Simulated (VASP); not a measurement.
LaAu, 2 atoms in the cell. It takes space group Fm-3m (No. 225, cubic). Conventional cell: a = 6.255 Å, b = 6.255 Å, c = 6.255 Å, α = 90.00°, β = 90.00°, γ = 90.00°. Au (site symmetry m-3m) has 6 La at 3.13 Å as nearest neighbours. La (site symmetry m-3m) has 6 Au at 3.13 Å as nearest neighbours. The cell was built by a generator and needn't be a form met in nature.

```yaml
Program: VASP 6.6.1
Task: single point
Functional: PBE
Potentials_or_basis: VASP PAW PBE potentials, release 64 (Au, La)
Cutoff: 520 eV
k_mesh: 10 × 10 × 10
Occupations: fermi-dirac, width 0.1 eV
Spin: no spin polarisation
Dipole_correction: no
Further_INCAR_settings: ALGO = Normal; EDIFF = 1e-06; NBANDS = 18
```

Potentials or basis: VASP PAW PBE potentials, release 64 (Au, La).

Run with:

```console
$ cat potpaw_PBE.64/Au/POTCAR potpaw_PBE.64/La/POTCAR > POTCAR
$ mpirun -np 1 vasp_std > vasp.out
```

Hardware: 1 thread of Intel(R) Xeon(R) 6975P-C (Granite Rapids) (shared host).

How long does it take, and how much memory?

Run time: 32 s on 1 thread of Intel(R) Xeon(R) 6975P-C (Granite Rapids) (shared host), peak memory 0.24 GiB. Counts: scf iterations 14, k points 47.
